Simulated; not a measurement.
# NaFeO2-type KGdSe2

The computed numbers are results of PBE+U (U_eff = 6 eV on Gd 4f), scalar-relativistic (collinear spin) in a plane-wave PAW code at 420 eV, Γ-centred 6×6×6 mesh, 0.05 eV Gaussian smearing; PAW files: the program's generated set soft_2.

```
K Gd Se
1.0
     2.13137    1.23055    7.68483
    -2.13137    1.23055    7.68483
     0.00000   -2.46110    7.68483
K Gd Se
1 1 2
Direct
  0.50000 0.50000 0.50000
  0.00000 0.00000 0.00000
  0.26430 0.26430 0.26430
  0.73570 0.73570 0.73570
```

The structure was built from a prototype; whether the compound forms in it isn't claimed.

Magnetic state: ferromagnetic, site spin moments Gd 7.01 μB.

The cell above was scaled in volume, and shape and atoms were relaxed at each volume within its symmetry. Energies are counted from the cell above.

The cell is relaxed to zero pressure at this level.

| V (Å³/atom) | ΔE (meV/atom) | P from the stress (GPa) |
| --- | --- | --- |
| 28.570 | 11.13 | 2.26 |
| 29.024 | 5.74 | 1.58 |
| 29.629 | 1.40 | 0.75 |
| 30.233 | 0.00 | 0.01 |
| 30.838 | 1.23 | -0.65 |
| 31.443 | 4.80 | -1.24 |
| 32.350 | 14.04 | -2.01 |
| 33.257 | 27.28 | -2.66 |

Task: Do the energies and the pressures agree? Compare −ΔE/ΔV between neighbouring points (1 meV/Å³ = 0.1602 GPa) with the mean of their pressures.

Result: 
```
interval (Å³/atom)  −ΔE/ΔV (GPa)  mean P (GPa)
    28.57 to 29.02           1.9           1.9
    29.02 to 29.63           1.2           1.2
    29.63 to 30.23           0.4           0.4
    30.23 to 30.84          -0.3          -0.3
    30.84 to 31.44          -0.9          -0.9
    31.44 to 32.35          -1.6          -1.6
    32.35 to 33.26          -2.3          -2.3
```
They differ by 0.02 GPa at most.

Task: What do the two routes give for V0, B0 and B0′?

Result: A third-order Birch–Murnaghan fit of the energies: V0 = 30.24 Å³/atom, B0 = 35 GPa, B0′ = 4.6. A polynomial of P in ln V, with B = −dP/d ln V at P = 0: V0 = 30.24 Å³/atom, B0 = 35 GPa, B0′ = 4.6.

B0·V0 = 34.7 GPa × 30.24 Å³ = 6.56 eV/atom sets the scale: near the minimum ΔE ≈ ½ B0 V0 x², with x = V/V0 − 1, and a pressure of 0.3 GPa squeezes the volume by about 1 %. At the ends of the curve: x = −5.5 % predicts 10.0 meV/atom and the run gives 11.1; x = +10.0 % predicts 32.6 meV/atom and the run gives 27.3. Compression costs more and expansion less than the parabola says, since the crystal stiffens as it shrinks; B0′ measures that.

For elements this heavy, spin–orbit coupling would shift levels and gaps; it isn't included here. The run wasn't fully tested for a lower electronic state. Site moments are of spin, integrated over atomic spheres.

Cost: 8 of the runs behind this (inputs of 4 atoms) took 48 to 60 s of wall time each (median 56 s), on 2 threads of Arm Neoverse V2. Launch command: `dft run input.yaml --threads 2 --pin off --max-ram 2662MiB --backend cpu --events-out ev --progress --plain --runs-dir out`. The hosts were shared, so the times are rough. The program was a development build.
